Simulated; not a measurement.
Run, Ag$_{3}$Sn

Input file of the program:

```yaml
crystal:
  lattice:
    - [6.013922, 0.0, 0.0]
    - [0.0, 4.869369, 0.0]
    - [0.0, 0.0, 5.260927]
  atoms:
    - { symbol: Ag, position: [0.25, 0.0, 0.833] }
    - { symbol: Ag, position: [0.75, 0.0, 0.833] }
    - { symbol: Ag, position: [0.75, 0.5, 0.167] }
    - { symbol: Ag, position: [0.25, 0.5, 0.167] }
    - { symbol: Sn, position: [0.0, 0.0, 0.333] }
    - { symbol: Sn, position: [0.5, 0.5, 0.667] }
    - { symbol: Ag, position: [0.0, 0.5, 0.667] }
    - { symbol: Ag, position: [0.5, 0.0, 0.333] }
  symmetry: { tolerance: 0.0003 }
kpoints:
  mp_grid: { grid: [2, 2, 2], shift: [0, 0, 0] }
magnetization:
  spin_polarized: false
scf:
  occupations: { method: fermi_dirac, width: 0.0264 }
hamiltonian:
  pseudopotentials: { kind: paw }
  xc: hse06
basis:
  ecutwfc: 420
  fft_grid_basis: typed
output:
  forces: true
  stress: true
  eigenvalues: true
  bader: true
  populations: true
  elf: true
  write_potential: true
  volumetric_format: npy
  dos:
    e_range: [-12, 8]
    de: 0.05
    projected: { site_lists: { Ag: [Ag], Sn: [Sn] } }
    method: { smearing: { sigma: 0.1, scheme: gaussian } }
```

Excerpt of what it printed:

```
Warning: output.stress: scf.convergence.dr2_threshold = 1e-7 eV (the SCF's general default) is looser than the 8e-10 eV advised for a printed stress (1e-10 eV for each atom of the cell: 8).
Warning: output.stress: scf.exx.energy_threshold = 1e-6 eV is looser than the 8e-8 eV advised for a stress under a hybrid functional (1e-8 eV for each atom of the cell: 8). Every SCF of the exchange loop can meet its threshold on dr2 while the loop round them stops early: no threshold on dr2 bounds what that leaves in the stress. Set scf.exx.energy_threshold to 8e-8 eV or tighter.
exact exchange: scf.exx.singularity resolves to wigner_seitz, which cuts the screened interaction at the faces of the exchange supercell's Wigner-Seitz cell, so that each pair interacts once, at the shortest of its separations (the periodic images that this leaves out come, for a point-like exchange hole, to about 0.005 eV on a filled level).
Pseudopotentials: kind: paw
Pseudopotential: Ag, paw, valence charge 19, recommended cutoff 420 eV (normal), Ag.paw
Pseudopotential: Sn, paw, valence charge 14, recommended cutoff 420 eV (normal), Sn.paw
Functional definition: HSE06
  exchange = pbe_x - a*pbe_x_sr(omega) + a*exact_x_sr(omega)
  correlation = pbe_c
Crystal: 8 atoms, lattice volume = 154.061 Å³
Basis set: ecut = 420 eV, 2977 PW (Γ), exchange–correlation on 90×72×72 points (8 copies of the dense FFT grid, shifted against one another)
Bands: 86, of which v1, the nominal top of the filled ones, is band 71 counted from 1 (70 counted from 0)
Symmetry: 8 space group operations
Space group: Pmmn (ITA 59), of the structure as read, at distance tolerance 1.6e-3 Å
k-points: 8
Initial density: superposition of atomic densities (neutral atoms: chi_scale 0, normalization atom), corrected by the library's trained network
Free energy (F): -57619.2928 eV
Frozen-core exchange: fock
Harris-Foulkes:  -57619.2928 eV  (|F-HF|=1.16e-10)
Internal energy: -57619.2925 eV  (E = F + TS)
E sigma→0 (E₀):  -57619.2926 eV
Entropy (-TS):   -0.0003 eV (-0.034 meV/atom)
Fermi energy:    15.9205 eV
--- Per-component energies (eV) ---
  E_band       = -2018.2035
  E_kinetic    = 3542.0821
  E_local      = -15766.0357  (includes V_loc(G=0)·N_el)
  E_nonlocal   = 422.7677
  E_hartree    = 7479.4901
  E_xc         = -1483.9580
  E_vxc        = -1266.4127  (∫ρ·V_xc dr)
  E_exx        = -551.6491  (= α·E_x^exact, valence–valence)
  E_paw        = -31561.7756  (= ΣΔE_a)
  E_vpaw       = -2806.2888  (= ΣTr[D̂ρ^β])
  E_aug_tail   = 0.0019  (compensation charges beyond the density's cutoff)
  E_ewald      = -19697.2604
  E_core_change = -2.9553  (= ΣΔE_core)
  E_smearing   = -0.0003  (= −TS)
--- Stress (GPa, compression-positive) ---
       -0.7193       0.0000       0.0000
        0.0000      -5.7881       0.0000
        0.0000       0.0000       1.5197
  P = ⅓ Tr σ = -1.6626 GPa (-16.626 kbar)
--- Löwdin populations: 8 sites ---
  site symbol       q [e]
     0     Ag     18.5340
     1     Ag     18.5340
     2     Ag     18.5340
     3     Ag     18.5340
     4     Sn     14.9886
     5     Sn     14.9886
     6     Ag     18.5469
     7     Ag     18.5469
  spilling = 0.0056 (of n_electrons = 142.0000)
--- Bader charges: 8 sites ---
  site symbol  charge [e]  shift [e]
     0     Ag     -0.0663     0.0000
     1     Ag     -0.0663     0.0000
     2     Ag     -0.0663     0.0000
     3     Ag     -0.0663     0.0000
     4     Sn      0.2156     0.0000
     5     Sn      0.2156     0.0000
     6     Ag     -0.0831     0.0000
     7     Ag     -0.0831     0.0000
```

Total energies depend on the potentials used, so only differences within one code and one set of settings carry meaning.

Origin: a known structure type with other elements, at an estimated volume, so it need not be a known compound. Caveats: the exchange threshold is loose for a stress; the SCF threshold is loose for a stress; hybrid functional on a coarse k mesh.

The run behind this (8 atoms in its input) took 88 s on 2 threads (processor not recorded). The program was a development build.
